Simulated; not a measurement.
Computed with DFT PBE, scalar-relativistic, plane waves, PAW. Settings: cutoff 420 eV, Γ-centred meshes spaced at most about 0.3 Å⁻¹, and about 0.25 Å⁻¹ or finer for metals (2π included), Gaussian smearing. No spin polarisation.

Each guess is relaxed in cell and atoms at zero pressure, on a coarse mesh first where it starts far from rest and then on a converged one. The steps can't lower the symmetry of the start, but it can rise. Energies are static (0 K, no zero-point motion).

Two unrelaxed guesses for Al3Cl:

A.

```yaml
crystal:
  lattice:
    - [2.48720, 1.43598, 4.32045]
    - [-2.48720, 1.43598, 4.32045]
    - [0.00000, -2.87197, 4.32045]
  atoms:
    - { symbol: Al, position: [0.50000, 0.50000, 0.00000] }
    - { symbol: Al, position: [0.00000, 0.50000, 0.50000] }
    - { symbol: Al, position: [0.50000, 0.00000, 0.50000] }
    - { symbol: Cl, position: [0.00000, 0.00000, 0.00000] }
```

B.

```yaml
crystal:
  lattice:
    - [4.94913, 0.00000, 0.00000]
    - [0.00000, 4.94913, 0.00000]
    - [0.00000, 0.00000, 4.02468]
  atoms:
    - { symbol: Al, position: [0.00000, 0.00000, 0.00000] }
    - { symbol: Al, position: [0.50000, 0.00000, 0.50000] }
    - { symbol: Al, position: [0.00000, 0.50000, 0.50000] }
    - { symbol: Cl, position: [0.50000, 0.50000, 0.00000] }
```

Question: Where do they end, and which end is lower?

Answer: B ends lower, by 276 meV/atom. A: R-3m at 23.1 Å³/atom → Pm-3m at 20.4 Å³/atom; B: P4/mmm at 24.6 Å³/atom → P4/mmm at 18.6 Å³/atom. Counting Al atoms around Cl (those within 1.25 times the shortest such distance or 1.15 times the sum of covalent radii; a plus sign parts nearer from farther groups; the shortest distance is added where it is long for a bond), the end of A has Cl 12 from 3.1 Å and the end of B has Cl 8+4 from 2.9 Å. End of A. Conventional cell: a = 4.340 Å. Al has 4 Cl at 3.07 Å and 8 Al at 3.07 Å; around Cl lie 12 Al at 3.07 Å. End of B. Conventional cell: a = 5.020 Å, c = 2.955 Å. Al on a site of symmetry mmm is surrounded by 4 Cl at 2.91 Å, 6 Al at 2.91–2.96 Å and 4 Al at 3.55 Å; Al on a site of symmetry 4/mmm has 10 Al at 2.91–2.96 Å and 4 Cl at 3.55 Å; Cl is surrounded by 8 Al at 2.91 Å, 2 Cl at 2.96 Å and 4 Al at 3.55 Å.

Ends held by symmetry can be saddle points. Neither end is the lowest form computed: that has space group P-3m1 (No. 164) and lies 223 meV/atom below the better end. Some structure types and database cells were kept out of the candidates from the start, so a known form may be missing.
